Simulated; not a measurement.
The calculation used DFT PBE, scalar-relativistic, plane waves, PAW. Several structures of SiC3 were relaxed, and the powder pattern of one of them was computed from 10° to 70° in 2θ (λ = 1.5406 Å; lines under 1 % are left out).

Cu Kα1 powder pattern (kinematic, no thermal factors).
2θ (°) (relative intensity): 21.59 (9), 31.91 (15), 38.85 (100), 44.00 (4), 45.75 (6), 51.12 (13), 55.37 (8), 65.35 (29), 66.69 (14), 68.38 (2)

Question: Which structure gives it?
1.

Space group P-4m2 (No. 115). a = 2.803 Å, b = 2.803 Å, c = 4.112 Å, α = 90.00°, β = 90.00°, γ = 90.00°
```csv
atom,site,symmetry,x,y,z
Si,1b,-4m2,0.5000,0.5000,0.0000
C,2g,2mm.,0.0000,0.5000,0.2881
C,1d,-4m2,0.0000,0.0000,0.5000
```

2.

Space group P1 (No. 1). a = 2.745 Å, b = 4.353 Å, c = 9.849 Å, α = 90.33°, β = 91.10°, γ = 90.00°
```csv
atom,site,symmetry,x,y,z
Si,1a,1,0.9919,0.4624,0.5282
Si,1a,1,0.4880,0.9617,0.4720
C,1a,1,0.5101,0.0536,0.0000
C,1a,1,0.0101,0.5536,0.9999
C,1a,1,0.4961,0.2644,0.5899
C,1a,1,0.9837,0.7620,0.4103
C,1a,1,0.0101,0.2212,0.0000
C,1a,1,0.5101,0.7212,0.9999
```

3.

Space group P-6m2 (No. 187). a = 2.838 Å, b = 2.838 Å, c = 9.155 Å, α = 90.00°, β = 90.00°, γ = 120.00°
```tsv
atom	site	symmetry	x	y	z
Si	1f	-6m2	0.6667	0.3333	0.5000
C	1c	-6m2	0.3333	0.6667	0.0000
C	1d	-6m2	0.3333	0.6667	0.5000
C	1e	-6m2	0.6667	0.3333	0.0000
```

Answer: 1. Its strongest line, at 2θ = 38.85°, has d = λ/(2 sin θ) = 2.316 Å and is the (1 0 1) reflection of the conventional P-4m2 cell with a = 2.803 Å, c = 4.112 Å. The others have their strongest lines at 18.0° (2); 19.4° (3).

The cells needn't be stable.
